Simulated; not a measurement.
## Formation energy of FeB-type GdSi

Method: PBE, scalar-relativistic; collinear spin; PAW, 420 eV, 4×8×6 k-mesh, Gaussian smearing of 0.05 eV. The datasets are the program's generated set soft_2.

The start was a prototype's sites filled with these elements; the Crystallography Open Database holds the compound in this structure.

It takes space group Pnma (No. 62, orthorhombic). Conventional cell: a = 7.988 Å, b = 3.879 Å, c = 5.762 Å, α = 90.00°, β = 90.00°, γ = 90.00°. Gd (site symmetry m) has 7 Si at 2.99 to 3.17 Å as nearest neighbours. Si (site symmetry m) is surrounded by 2 Si at 2.49 Å. (Shells end 15 % past the nearest neighbour.)

The elements were computed in their standard states with the same datasets, cutoff and functional. The compound's run is ferromagnetic, with site spin moments Gd 7.05 μB. Absolute energies hang on the potentials; compare differences alone.

Energy of the relaxed cell (8 atoms, smearing extrapolated to zero): -39878.591 eV. Elements, in eV/atom: Gd -9332.227, Si -635.810.

Question: What is the formation energy?

Answer: [-39878.591 − (4 × -9332.227 + 4 × -635.810)] / 8 = -0.81 eV/atom, or -78 kJ per mole of atoms.

The value is for 0 K, without zero-point energy. A negative value shows stability against the elements alone, not against other compounds or structures.

Without a U the 4f levels of Gd lie too near the Fermi level, so their share of the states there, and what hangs on it, is overstated. For elements this heavy, spin–orbit coupling would shift levels and gaps; it isn't included here. The run wasn't fully tested for a lower electronic state. Site moments are of spin, integrated over atomic spheres.

Time and hardware: the run behind this (8 atoms in its input, 3 SCF iterations) took 3.1 min on 4 threads of Arm Neoverse V1, with a peak memory of 3 GiB. Command: `dft run input.yaml --threads 4 --pin off --max-ram 8192MiB --backend cpu --events-out ev --progress --plain --runs-dir out`. The host was shared, so the time is rough. The program was a development build.
